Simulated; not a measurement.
# LiH with Cs replacing Li — gradients around a point defect

Defect: Cs replacing Li, neutral cell, 54 atoms; a supercell of LiH (rock salt type, Fm-3m) built from a Materials Project structure (computed, not necessarily an observed phase), with the ions relaxed around the defect (PBE).

Space group Fm-3m (No. 225); a = 12.0517 Å.

| site | Wyckoff | site symmetry | x | y | z |
| --- | --- | --- | --- | --- | --- |
| Cs | 4a | m-3m | 0.0000 | 0.0000 | 0.0000 |
| Li2 | 48h | m.m2 | 0.1736 | 0.1736 | 0.0000 |
| Li5 | 32f | .3m | 0.3353 | 0.1647 | 0.1647 |
| Li15 | 24e | 4m.m | 0.5000 | 0.5000 | 0.3396 |
| H28 | 32f | .3m | 0.1648 | 0.1648 | 0.1648 |
| H30 | 24e | 4m.m | 0.5000 | 0.5000 | 0.2023 |
| H32 | 48i | m.m2 | 0.5000 | 0.3335 | 0.3335 |
| H41 | 4b | m-3m | 0.5000 | 0.5000 | 0.5000 |

One atom of each set is listed; the run and its k-mesh use a cell of 54 atoms with edges of 8.52, 8.52, 8.52 Å.

The numbers come from a DFT calculation (r2SCAN, plane waves and PAW, scalar-relativistic, 500 eV cutoff, Γ-centred 3×3×3 k-points, Fermi–Dirac smearing 0.01 eV).

V_zz is the principal component of the electric field gradient with the largest magnitude, η = (V_xx − V_yy)/V_zz and C_Q = eQV_zz/h.

Moments used: Q(133Cs) = -3.430 mb; Q(2H) = 2.858 mb; Q(7Li) = -40.10 mb.

Task: List the sites by distance from the defect with their parameters.

Result: The run is not spin-polarised.

```json
{"site": "Cs", "atoms alike": "1", "distance (Å)": "0.00", "V_zz (10²¹ V/m²)": "0.00", "η": "–", "C_Q (MHz)": "0"}
{"site": "H30", "atoms alike": "6", "distance (Å)": "2.44", "V_zz (10²¹ V/m²)": "0.41", "η": "0.00", "C_Q (MHz)": "0.029"}
{"site": "Li2", "atoms alike": "12", "distance (Å)": "2.96", "V_zz (10²¹ V/m²)": "0.14", "η": "0.95", "C_Q (MHz)": "-0.139"}
{"site": "H28", "atoms alike": "8", "distance (Å)": "3.44", "V_zz (10²¹ V/m²)": "-0.026", "η": "0.00", "C_Q (MHz)": "-0.002"}
{"site": "Li15", "atoms alike": "6", "distance (Å)": "4.09", "V_zz (10²¹ V/m²)": "-0.16", "η": "0.00", "C_Q (MHz)": "0.159"}
{"site": "H32", "atoms alike": "12", "distance (Å)": "4.49", "V_zz (10²¹ V/m²)": "-0.054", "η": "0.86", "C_Q (MHz)": "-0.004"}
{"site": "Li5", "atoms alike": "8", "distance (Å)": "4.92", "V_zz (10²¹ V/m²)": "<0.005", "η": "–", "C_Q (MHz)": "≈0"}
{"site": "H41", "atoms alike": "1", "distance (Å)": "6.03", "V_zz (10²¹ V/m²)": "0.00", "η": "–", "C_Q (MHz)": "0"}
```

In the pure host every site is cubic and has no gradient, so all of these come from the defect and its images; values under about 0.05 can also be noise of the relaxation.

The impurity has 6 H at 2.44 Å.

The defect repeats with the cell of 54 atoms, so it feels its images. H32, Li5 and H41 lie about as near to a second image as to the first, so V_zz and η there (zeros too) aren't those beside a lone defect. The relaxation keeps the site symmetry m-3m of the start, so the impurity can't leave its site; a start off the site could end lower. With these PAW files V_zz is typically within 2 to 3 % of all-electron values, but misses above 10 % occur on Li. Where η is near 1 the sign of V_zz means little.

Timing: the run behind this (54 atoms in its input) took 88 s of wall time on one thread of Arm Neoverse N1. The command was `dft run input.yaml --threads 1 --pin off --max-ram 3072MiB --backend cpu --events-out ev --progress --plain --runs-dir out`. The machine was shared, and the program was a development build.
